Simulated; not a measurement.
# ZrH2: what a guessed cell relaxes into, part 3 of 3

Where does this trial cell of ZrH2 go when cell and atoms are let free?

DFT PBE, scalar-relativistic, plane waves, PAW.

### 4 Spin check on a coarse mesh

File input.yaml:

```yaml
crystal:
  lattice:
    - [2.8119410087, 0.0, 0.0]
    - [0.0, 6.2584898516, 0.0]
    - [0.0, 0.0, 23.8]
  atoms:
    - { symbol: Zr, position: [0.0, 0.0, 0.2941176471], spin: 1.0 }
    - { symbol: H, position: [0.5, 0.235501148, 0.2941176471] }
    - { symbol: H, position: [0.5, 0.764498852, 0.2941176471] }
  periodic: [true, true, false]
basis:
  ecutwfc: 420
kpoints:
  mp_grid: { grid: [6, 4, 1] }
hamiltonian:
  xc: pbe
scf:
  occupations: { method: gaussian, width: 0.1 }
  lower_state_search: "off"
output:
  forces: true
  stress: true
  eigenvalues: true
  populations: true
magnetization:
  spin_polarized: true
```

Started as:

```
> dft run input.yaml --threads 1 --pin off --max-ram 2048MiB --backend cpu --events-out ev --progress --plain --runs-dir out
```

Log (excerpt; [...] marks lines left out):

```text
[...]
SCF converged after 18 iterations
an eigenvalue changed by more than its tolerance at an iteration that met the thresholds in force, so the SCF went on 1 time: the last check found none over its tolerance
Magnetization: 0.6729 μB (7.3364 up, 6.6636 down)
Absolute magnetization: 0.6847 μB (∫|ρ↑−ρ↓|, with the PAW one-centre terms)
Spin contamination: 0.0007 ħ² per cell (⟨S²⟩ above its minimum at these occupations)
[...]
        0.000000       0.000000       0.000000
  P = ½ c Tr σ = 0.0808 N/m
--- Band table (eV; the first three rows and the last of 24) ---
  k-point 0 ↑: bands = ["-53.0726", "-31.3278", "-31.2533", "-30.0163", "-8.9970", "-6.0235", "-4.8274", "-4.1618", "-3.2374", "-2.5230", "-0.2772", "0.0764"]
[...]
--- Löwdin populations: 3 sites ---
  site symbol       q [e]    m [muB]
     0     Zr     11.3398     0.6808
     1      H      1.3010    -0.0061
     2      H      1.3010    -0.0061
  spilling = 0.004158 (of n_electrons = 14.000000)
```

Run time: 19 s. Hardware: 1 thread of Intel Xeon Platinum 8259CL at 2.50GHz (Skylake/Cascade Lake), shared host; peak memory 0.65 GiB.

Per atom:

```
atom  moment in the atom's sphere (μB)  Löwdin electrons
 Zr1                              0.18             11.34
  H2                              0.00              1.30
  H3                              0.00              1.30
```

The same cell is solved with trial moments on Zr. The largest site moment that stays is 0.18 μB and the cell's total 0.67 μB. The workflow keeps spin only above 0.25 μB on a site, so the next run goes without spin, although a moment survived, so a magnetic state may lie a little lower.

### 5 Final relaxation

The end of the coarse run is the new start.

File input.yaml:

```yaml
crystal:
  lattice:
    - [2.8119410087, 0.0, 0.0]
    - [0.0, 6.2584898516, 0.0]
    - [0.0, 0.0, 23.8]
  atoms:
    - { symbol: Zr, position: [0.0, 0.0, 0.2941176471] }
    - { symbol: H, position: [0.5, 0.235501148, 0.2941176471] }
    - { symbol: H, position: [0.5, 0.764498852, 0.2941176471] }
  periodic: [true, true, false]
basis:
  ecutwfc: 420
kpoints:
  mp_grid: { grid: [16, 8, 1] }
hamiltonian:
  xc: pbe
scf:
  occupations: { method: gaussian, width: 0.1 }
output:
  forces: true
  stress: true
  eigenvalues: true
relax:
  adjacent_minimum: "off"
  f_tol: 0.01
  max_steps: 80
  cell: { stress_2d_tol: 0.02 }
```

Started as:

```
> dft run input.yaml --threads 1 --pin off --max-ram 2048MiB --backend cpu --events-out ev --progress --plain --runs-dir out
```

Log (excerpt; [...] marks lines left out):

```text
Warning: RAYON_NUM_THREADS=1 ignored (pool sized by the plan → 1); use --threads N
[...]
[... 4 set-up lines as earlier in the session ...]
[...]
Crystal: 3 atoms, lattice volume = 418.844 Å³
[...]
  cell:  # Å, volume = 476.2210 Å³
    - [2.769220969588046, -1.3571582052838088e-34, 3.0120213180458786e-81]
    - [-3.0206042120034276e-34, 7.225600705135365, -3.662091803877935e-98]
    - [2.549346061944358e-80, -1.3926328395341687e-97, 23.8]
  atoms:
    - { symbol: Zr, position: [8.193203671428178e-34, -6.005550253184787e-19, 0.2941176471] }
    - { symbol: H, position: [0.5, 0.20682418288539453, 0.2941176471] }
    - { symbol: H, position: [0.5, 0.7931758171146053, 0.2941176471] }
```

Run time: 4.5 min. Hardware: 1 thread of Intel Xeon Platinum 8259CL at 2.50GHz (Skylake/Cascade Lake), shared host; peak memory 0.75 GiB.

The steps of the relaxation:

| step | energy from step 1 (eV/cell) | largest force component (eV/Å) | area (Å²) |
| --- | --- | --- | --- |
| 1 | 0.0000 | 0.0035 | 17.599 |
| 2 | -0.0041 | 0.0000 | 17.479 |
| 3 | -0.0053 | 0.0038 | 17.425 |
| 4 | -0.0053 | 0.0361 | 17.473 |
| 5 | -0.0057 | 0.0211 | 17.515 |
| 6 | -0.0065 | 0.0043 | 17.726 |
| 7 | -0.0072 | 0.0419 | 18.484 |
| 8 | -0.0074 | 0.0212 | 18.615 |
| 9 | -0.0073 | 0.0012 | 18.808 |
| 10 | -0.0102 | 0.0009 | 18.808 |
| 11 | -0.0102 | 0.0149 | 19.400 |
| 12 | -0.0098 | 0.0114 | 19.857 |
| 13 | -0.0097 | 0.0015 | 19.963 |
| 14 | -0.0096 | 0.0004 | 20.009 |
| 15 | -0.0119 | 0.0014 | 20.009 |

Step 1 is the start. The plane-wave basis is chosen anew at steps 10, 15, where the geometry repeats and the energy can jump.

```
                                               before          after
                                 a (Å)          2.812          2.769
                                 b (Å)          6.258          7.226
                                 γ (°)           90.0           90.0
                        area (Å²/atom)           5.87           6.67
thickness between outermost nuclei (Å)           0.00           0.00
                 shortest distance (Å)          2.037          2.037
                           layer group  pmmm (No. 37)  pmmm (No. 37)
```

### 6 Changed: ecutwfc 14.7 Ry, dr2_threshold 1.0e-05

File input.yaml:

```yaml
crystal:
  lattice:
    - [2.7692209696, 0.0, 0.0]
    - [0.0, 7.2256007051, 0.0]
    - [0.0, 0.0, 23.8]
  atoms:
    - { symbol: Zr, position: [0.0, 0.0, 0.2941176471] }
    - { symbol: H, position: [0.5, 0.2068241829, 0.2941176471] }
    - { symbol: H, position: [0.5, 0.7931758171, 0.2941176471] }
  periodic: [true, true, false]
basis:
  ecutwfc: "14.7 Ry"
kpoints:
  mp_grid: { grid: [16, 8, 1] }
hamiltonian:
  xc: pbe
scf:
  occupations: { method: gaussian, width: 0.1 }
  convergence: { dr2_threshold: 1.0e-05 }
output:
  forces: true
  eigenvalues: true
  stress: true
```

Started as:

```
> dft run input.yaml --threads 1 --pin off --max-ram 2048MiB --backend cpu --events-out ev --progress --plain --runs-dir out
```

Log (excerpt; [...] marks lines left out):

```text
Warning: basis.ecutwfc = 200.00368890801178 eV is below the records' recommended 420 eV, and the density's cutoff is lower with it unless basis.ecutrho_ratio is high enough to keep the records' density cutoff: compare with a run at a higher cutoff
Warning: scf.convergence.dr2_threshold = 1e-5 eV is looser than this run's default, which is 1e-7 eV or tighter. The error in the forces grows as the threshold's square root, so leave the key out unless less accurate forces are enough
Warning: output.stress: scf.convergence.dr2_threshold = 1e-5 eV is looser than the 3e-10 eV advised for a printed stress (1e-10 eV for each atom of the cell: 3). What an SCF threshold leaves in a stress goes as its square root, and in the free energy as the threshold itself, and one [...]
Warning: RAYON_NUM_THREADS=1 ignored (pool sized by the plan → 1); use --threads N
[...]
SCF converged after 6 iterations
Free energy (F): -4211.964417 eV
[...]
E sigma→0 (E₀):  -4211.960617 eV
Entropy (-TS):   -0.007600 eV (-2.533 meV/atom)
Fermi energy:    -3.842815 eV
[...]
--- Forces (eV/Å), atoms counted from 1 ---
  atom   1  Zr     0.00000000     0.00000000     0.00000000
  atom   2  H      0.00000000    -0.04430733     0.00000000
  atom   3  H     -0.00000000     0.04430733     0.00000000
[...]
--- 2D stress c σ (N/m, compression-positive) ---
        0.595035       0.000000       0.000000
        0.000000      -0.092523       0.000000
        0.000000       0.000000       0.000000
  P = ½ c Tr σ = 0.2513 N/m
--- Band table (eV; the first three rows and the last of 45) ---
  k-point 0: bands = ["-53.6642", "-31.7000", "-31.5919", "-30.2827", "-9.0893", "-6.3995", "-4.8893", "-4.0821", "-3.4815", "-2.4211", "-0.2700"]
[...]
```

Wall time 6.6 s (1 thread of Intel Xeon Platinum 8259CL at 2.50GHz (Skylake/Cascade Lake), shared host); peak memory 0.46 GiB.

| run | ending | energy change | gap (eV) | force (eV/Å) | cycles | time |
| --- | --- | --- | --- | --- | --- | --- |
| step 5 | converged | 0 | 0.00 | 0.00 | - | 4.5 min |
| variant | converged | +510.5 meV/atom | 0.00 | 0.04 | 6 | 6.6 s |

Changing the cutoff and convergence setting moves the energy by +510.5 meV/atom, and the largest force goes from 0.00 to 0.04 eV/Å. The lower cutoff gives the higher energy: the smaller basis describes the state less well. The log warns that the cutoff is under what these potentials recommend, so the shift is basis error. The variant is not converged in its settings.

### 7 Second relaxation, mesh chosen anew

File input.yaml:

```yaml
crystal:
  lattice:
    - [2.7692209696, 0.0, 0.0]
    - [0.0, 7.2256007051, 0.0]
    - [0.0, 0.0, 23.8]
  atoms:
    - { symbol: Zr, position: [0.0, 0.0, 0.2941176471] }
    - { symbol: H, position: [0.5, 0.2068241829, 0.2941176471] }
    - { symbol: H, position: [0.5, 0.7931758171, 0.2941176471] }
  periodic: [true, true, false]
basis:
  ecutwfc: 420
kpoints:
  mp_grid: { grid: [16, 6, 1] }
hamiltonian:
  xc: pbe
scf:
  occupations: { method: gaussian, width: 0.1 }
output:
  forces: true
  stress: true
  eigenvalues: true
  write_density: true
  write_potential: true
  elf: true
  volumetric_format: npy
relax:
  adjacent_minimum: "off"
  f_tol: 0.01
  max_steps: 80
  cell: { stress_2d_tol: 0.02 }
```

Started as:

```
> dft run input.yaml --threads 1 --pin off --max-ram 2048MiB --backend cpu --events-out ev --progress --plain --runs-dir out
```

Log (excerpt; [...] marks lines left out):

```text
Warning: RAYON_NUM_THREADS=1 ignored (pool sized by the plan → 1); use --threads N
[...]
[... 4 set-up lines as earlier in the session ...]
[...]
Crystal: 3 atoms, lattice volume = 476.221 Å³
Basis set: ecut = 420 eV, 9343 PW (Γ), exchange–correlation on 40×100×320 points (8 copies of the dense FFT grid, shifted against one another)
[...]
WARN: The output density's exchange-correlation potential varies sharply where the density is thin. Do not read a vacuum level from v_tot or v_xc, or from such a field of the output density. On a cell that repeats whose density bears no net charge and no dipole along the vacuum's axis use [...]
  k-point 0: bands = ["-53.1955", "-31.4278", "-31.3317", "-30.0460", "-9.0587", "-6.4215", "-4.8788", "-4.0487", "-3.4429", "-2.4333", "-0.2216"]
[...]
--- Relaxed structure (1 steps of the walk, 1 accepted, 1 SCFs on fresh bases) ---
  F+E_penalty+E_count = -4213.49603169 eV   max|allowed force component| = 1.408e-3 eV/Å   (the final SCF, on the basis selected at the relaxed cell)
  cell:  # Å, volume = 476.2210 Å³
    - [2.7692209696, 0.0, 0.0]
    - [0.0, 7.2256007051, 0.0]
    - [0.0, 0.0, 23.8]
  atoms:
    - { symbol: Zr, position: [0.0, 0.0, 0.2941176471] }
    - { symbol: H, position: [0.5, 0.20682418290000001, 0.2941176471] }
    - { symbol: H, position: [0.5, 0.7931758171000001, 0.2941176471] }
```

It took 38 s on 1 thread of Intel Xeon Platinum 8259CL at 2.50GHz (Skylake/Cascade Lake), shared host; peak memory 0.71 GiB.

Relaxation path:

| step | energy from step 1 (eV/cell) | largest force component (eV/Å) | area (Å²) |
| --- | --- | --- | --- |
| 1 | 0.0000 | 0.0014 | 20.009 |
| 2 | 0.0000 | 0.0014 | 20.009 |

Step 1 is the start. The plane-wave basis is chosen anew at step 2, where the geometry repeats and the energy can jump.

```csv
,before,after
a (Å),2.769,2.769
b (Å),7.226,7.226
γ (°),90.0,90.0
area (Å²/atom),6.67,6.67
thickness between outermost nuclei (Å),0.00,0.00
shortest distance (Å),2.037,2.037
layer group,pmmm (No. 37),pmmm (No. 37)
```

Density in a lattice plane of the grid's cell (edges 2.77 and 7.23 Å, at 0.294 of the third edge), which holds Zr and H.

Ten even steps from '0' (0.00 e/Å³) to '9' (4.09 e/Å³):
```
9962101269
5421000124
1001121100
0001242100
0000121000
0000000000
0000000000
0000000000
0000000000
0000000000
0000000000
0000000000
0000000000
0000000000
0000121000
0001242100
1001121100
5421000124
9962101269
6983101389
```
Columns run along the first of these edges and rows up along the second, over one cell in 10 and 20 even steps from the bottom left corner. Atoms in the plane (fractional): Zr at (0.00, 0.00), H at (0.50, 0.21), H at (0.50, 0.79).

ELF in the same plane.

Values, 12 rows by 6 columns:
```
0.84 0.70 0.24 0.42 0.24 0.70
0.17 0.25 0.90 1.00 0.90 0.25
0.13 0.65 0.99 1.00 0.99 0.65
0.06 0.43 0.96 0.99 0.96 0.43
0.02 0.06 0.30 0.45 0.30 0.06
0.00 0.00 0.00 0.00 0.00 0.00
0.02 0.06 0.30 0.45 0.30 0.06
0.06 0.43 0.96 0.99 0.96 0.43
0.13 0.65 0.99 1.00 0.99 0.65
0.17 0.25 0.90 1.00 0.90 0.25
0.84 0.70 0.24 0.42 0.24 0.70
0.00 0.68 0.46 0.22 0.46 0.68
```
Columns run along the first of these edges and rows up along the second, over one cell in 6 and 12 even steps from the bottom left corner. Atoms in the plane (fractional): Zr at (0.00, 0.00), H at (0.50, 0.21), H at (0.50, 0.79).

Both are smooth fields of the valence electrons: close to the nuclei they are not physical.

Maxima of ELF outside the ion cores: 1.00 at H; 0.69 outside the outer layer, 2.4 Å from Zr.

### 8 Summary of results

What follows sums up all 3 parts. Changes of volume or cell count from the first structure of part 1.

| quantity | value |
| --- | --- |
| symmetry at the end (tolerance 0.05 Å) | layer group pmmm (No. 37) |
| relaxed cell | a = 2.769 Å, b = 7.226 Å, γ = 90.0° |
| area | 6.67 Å²/atom |
| thickness between outermost nuclei | 0.00 Å |
| energy over the elements (uncorrected; H, N, O, F and Cl as molecules) | +0.70 eV/atom |
| gap on the mesh | none (metal) |

The layer group pmmm (No. 37) is kept, and the area per atom grows by 28.1 % from the first guess. The formation energy is positive, so the separate elements lie lower. No finished test with a distortion of lower symmetry is shown, so the end may be a saddle point. Other magnetic orders were not searched. The last relaxation has no spin, and with this many d or unpaired electrons a magnetic state may lie lower.
